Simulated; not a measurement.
Two free-standing sheets computed with an electronic-structure code: MgF2 (1T monolayer, relaxed with r2SCAN, a = 3.062 Å); ZnF2 (2H monolayer, relaxed with r2SCAN, a = 2.944 Å). Levels count from the vacuum; they are Kohn-Sham or hybrid levels of free sheets, without interface dipoles, strain from stacking or quasiparticle shifts. All cells are spin-unpolarised, without nuclear motion, and some may be hypothetical.

```csv
level,MgF2 valence top (eV),MgF2 conduction bottom (eV),ZnF2 valence top (eV),ZnF2 conduction bottom (eV)
r2SCAN,-10.31,-1.61,-10.42,-5.86
HSE06,-11.44,-1.60,-11.61,-5.50
PBE0,-11.86,-1.26,-12.03,-5.16
```

**Question.** Work out the band offsets of the pair with HSE06.

**Answer.** Valence offset: -11.44 − (-11.61) = 0.17 eV, with MgF2 on top. Conduction offset: |-1.60 − (-5.50)| = 3.90 eV, with ZnF2 lower.

**Question.** Which type of alignment is that, and where do carriers collect?

**Answer.** Type II: holes collect in MgF2 and electrons in ZnF2, across an interlayer gap of -5.50 − (-11.44) = 5.94 eV. All levels in the table give this type.

**Question.** What is the lattice mismatch?

**Answer.** (2.944 − 3.062)/3.062 = -3.9 %, so a stack forms a moiré pattern or strains both layers.

**Question.** Do the edges of ZnF2 straddle the water redox levels at pH 0, −4.44 and −5.67 eV?

**Answer.** The conduction bottom, -5.50 eV, lies 1.06 eV below H⁺/H₂, and the valence top, -11.61 eV, 5.94 eV below O₂/H₂O: no.

Where an edge lies off the special points, it is a point of the mesh or the k point where a search put PBE's edge or least direct gap, reused for the other functionals, whose own edges may lie a little apart.

The meshes of the hybrids are coarse, so their gaps aren't converged to the digits shown.

For some runs the program warns that the potential is rough where the density is thin, which bears on empty states near the vacuum.

Wall-clock times with 3 atoms in the input: PBE band structure (2 runs), 4 to 6.5 s each; r2SCAN single point (2 runs), 8.4 to 15 s each; r2SCAN relaxation (2 runs), 28 to 38 s each; PBE relaxation (2 runs), 20 to 55 s each; PBE0 single point (2 runs), 70 s to 3.1 min each; HSE06 single point (2 runs), 66 s to 3.2 min each. They ran on 4 threads of Arm Neoverse N1 (where recorded). The times give a sense of scale, and aren't a controlled comparison. Some hosts were shared with other jobs. The program was a development build.
